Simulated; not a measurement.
NaH, CsCl type, relaxed with r2SCAN: the symmetry is Pm-3m (No. 221, cubic); a = 2.932 Å in the conventional setting, 12.61 Å³ an atom. Na has 8 H at 2.54 Å; H has 8 Na at 2.54 Å. The cell was then strained (x, y and z are the cube axes), with the atoms relaxed again; stress is positive in compression. Values at 0 K without nuclear motion; spin polarisation is off, and the phase may be a hypothetical one.

- Isotropic +1.43 % on every length: the pressure changes by -1.00 GPa.
- Epitaxial strain of +1.86 % in the (001) plane: the free normal strain is +0.53 % and the in-plane stress changes by -1.49 GPa.
- Uniaxial strain of +1.48 % along [111], atoms relaxed: the xy stress changes by +0.050 GPa.

**Question.** What bulk modulus does the isotropic step give?

**Answer.** Δ ln V = 3 ln(1.0143) = +0.0426, so B ≈ −ΔP/Δ ln V = 23 GPa.

**Question.** What do the film's normal strain and stress say about the elastic constants?

**Answer.** ε⊥/ε∥ = (+0.0053)/(+0.0186) = 0.28, which linear elasticity sets to −2C₁₂/C₁₁. The biaxial modulus is M = −Δσ/ε∥ = 80 GPa.

**Question.** How much elastic energy does the film store, with 12.61 Å³ an atom?

**Answer.** u = M ε∥² = −Δσ ε∥ = +1.49 × (+0.0186) = 0.0277 GPa, and 1 GPa Å³ is 6.2415 meV: 2.18 meV an atom. The total energies of the two runs differ by 2.24 meV an atom.

**Question.** Estimate C₄₄.

**Answer.** A strain ε along [111] has ε_xy = ε/3 = +0.00493, an engineering shear of 2ε/3, so C₄₄ ≈ −Δσ_xy/(2ε/3) = -5 GPa. It is negative, so this structure is mechanically unstable against that shear.

Timing: 8 timed runs behind this (inputs of 2 atoms) took 1.4 to 11 s of wall time each (median 3.1 s), on 2 to 4 threads of Intel Xeon at 2.5 GHz (Skylake/Cascade Lake), where recorded. For example: r2SCAN single point (4 runs), 1.7 to 3.8 s each on 2 to 4 threads; r2SCAN relaxation, 6 s on 2 threads. Each time covers all that its run computed. Some hosts were shared, and the program was a development build.
